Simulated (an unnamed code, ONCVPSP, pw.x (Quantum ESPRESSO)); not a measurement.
**Equation-of-state test of one ONCV potential (hydrogen)**

| Property | Result |
| --- | --- |
| Element | hydrogen (H) |
| Generator | ONCVPSP 4.0.1.1 (patched build) |
| Type | optimised norm-conserving Vanderbilt (ONCV) |
| Functional | LDA (Perdew-Wang 92) |
| Relativity | scalar-relativistic |
| Frozen core | none |
| Valence charge | 1 |
| Reference configuration | 1s1 |
| Partial waves | 1s: rc 1.20 bohr, ncon 4, nbas 9, qcut 5.9 1/bohr, 2 projectors, debl 3.2 Ha; p scattering state at 0.38 Ha: rc 0.90 bohr, ncon 4, nbas 9, qcut 7.7 1/bohr, 2 projectors, debl 1.4 Ha |
| Local potential | polynomial inside 0.60 bohr (lpopt 5, dvloc0 -1 Ha) |
| Core correction | none |

Atomic tests: cutoffs needed: 13 Ha and 19 Ha (the cutoffs (Ha) at which the residual kinetic energy of the hardest occupied pseudo-wave falls to 1 and 0.1 mHa per electron); ghost test: no bound ghost flagged; no localised positive-energy state flagged.

Crystal test: fcc H in pw.x 7.5, no spin, 18³ k-points, Fermi–Dirac smearing 0.01 Ry, cutoffs 45/180 Ry. The reference is all-electron LAPW (unnamed code) with the same functional, mesh and smearing; V0 and B0 come from Birch–Murnaghan fits to the pressures at five volumes. Errors are pseudo minus all-electron; Δ is the rms difference of the E(V) curves that follow from these fits, minima aligned, over ±6 % about the mean V0. Mesh and smearing are coarse, so the numbers serve the comparison and aren't converged zero-temperature values; the lattice is a test structure that the element need not adopt.

All-electron: a0 = 2.267 Å (V0 = 2.91 Å³/atom), B0 = 114.7 GPa.

How far does the potential miss the all-electron equation of state?

mean pressure error (GPa): -0.31; a0 (Å): 2.265; a0 error (%): -0.09; B0 error (%): +0.2; Δ (meV/atom): 0.2.

| V (Å³/atom) | P all-electron (GPa) | P pseudo (GPa) |
| --- | --- | --- |
| 2.769 | 6.24 | 5.88 |
| 2.842 | 2.89 | 2.55 |
| 2.915 | -0.13 | -0.44 |
| 2.988 | -2.84 | -3.13 |
| 3.061 | -5.28 | -5.55 |

At the middle volume, how do free energy and pressure move when the wave cutoff is lowered (ecutrho kept at four times it)?

```csv
cutoff (Ry),shift of F (meV/atom),shift of P (GPa)
20,+80.6,-9.46
27,+17.2,-3.28
36,+1.0,-0.49
```

The run at the middle volume (195 k-points, 4 iterations) took about 1.2 s on one core of a shared host (Neoverse-V1, 32 threads, 247 GiB, load 10).
